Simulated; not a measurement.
Computed with DFT PBE, scalar-relativistic, plane waves, PAW, and for the lanthanide a 4f-in-core norm-conserving potential. Settings: cutoff 660 eV, Γ-centred meshes spaced at most about 0.3 Å⁻¹, and about 0.25 Å⁻¹ or finer for metals (2π included), Gaussian smearing. No spin polarisation.

The zero of energy is the elements' standard structures at the same level; no fitted shifts are applied.

These are static total energies at zero pressure. Larger cells and other orderings weren't all tried, so the list isn't exhaustive. Kohn–Sham gaps at this level usually fall short of measured ones. The reference form of S is held partly by dispersion forces, which this level lacks.

A search for PrS₂ gave 5 distinct relaxed structures, 2 of them from databases. Coordination counts S atoms around Pr (those within 1.25 times the shortest such distance or 1.15 times the sum of covalent radii, 1.27 where that leaves under three).

Question: Which structure of PrS₂ came out lowest?

Answer: The one with space group P2_1/c (No. 14), reached from: a cell as deposited in COD. It has a = 8.211 Å, b = 4.082 Å, c = 8.125 Å, β = 90.1°, 22.7 Å³/atom, a gap of 0.36 eV on the mesh. Pr is surrounded by 9 S at 2.87–3.20 Å; S on its first site has 5 Pr at 2.87–3.14 Å; around S on its second site lie 1 S at 2.16 Å, 4 Pr at 2.89–3.20 Å and 2 S at 3.08 Å. Its energy over the elements is −1.740 eV/atom. It is a structure that the Crystallography Open Database (COD) lists.

```cif
data_structure
_symmetry_space_group_name_H-M 'P 1'
_symmetry_Int_Tables_number 1
_cell_length_a 8.2115
_cell_length_b 4.0824
_cell_length_c 8.1250
_cell_angle_alpha 90.000
_cell_angle_beta 90.081
_cell_angle_gamma 90.000
_cell_volume 272.37
loop_
_atom_site_label
_atom_site_type_symbol
_atom_site_fract_x
_atom_site_fract_y
_atom_site_fract_z
_atom_site_occupancy
Pr1 Pr 0.22419 0.28897 0.87089 1
Pr2 Pr 0.22419 0.21103 0.37089 1
Pr3 Pr 0.77581 0.71103 0.12910 1
Pr4 Pr 0.77581 0.78897 0.62911 1
S1 S 0.86710 0.26069 0.87450 1
S2 S 0.86710 0.23931 0.37450 1
S3 S 0.13290 0.73931 0.12550 1
S4 S 0.13290 0.76069 0.62550 1
S5 S 0.49737 0.65507 0.39227 1
S6 S 0.49737 0.84493 0.89227 1
S7 S 0.50263 0.15507 0.10773 1
S8 S 0.50263 0.34493 0.60773 1
```

Question: How much higher is the Cmmm structure with 25.0 Å³/atom and coordination Pr 8 (reached from: random cell)?

Answer: 273 meV/atom. It has no gap on its mesh.

Question: How much higher is the Fd-3m structure with 20.9 Å³/atom and coordination Pr 12 (reached from: a cell as deposited in COD)?

Answer: 1.49 eV/atom. It has no gap on its mesh.

Some structure types and database cells were kept out of the candidates from the start, so a known form may be missing.

The lanthanide is trivalent by construction, without f bands, f moments or other valences. The reference runs of the other elements, and any phases without the lanthanide, used 420 eV, which shifts energies against them by under 10 meV/atom. The lanthanide's reference is the lowest of its hcp, dhcp and fcc cells.
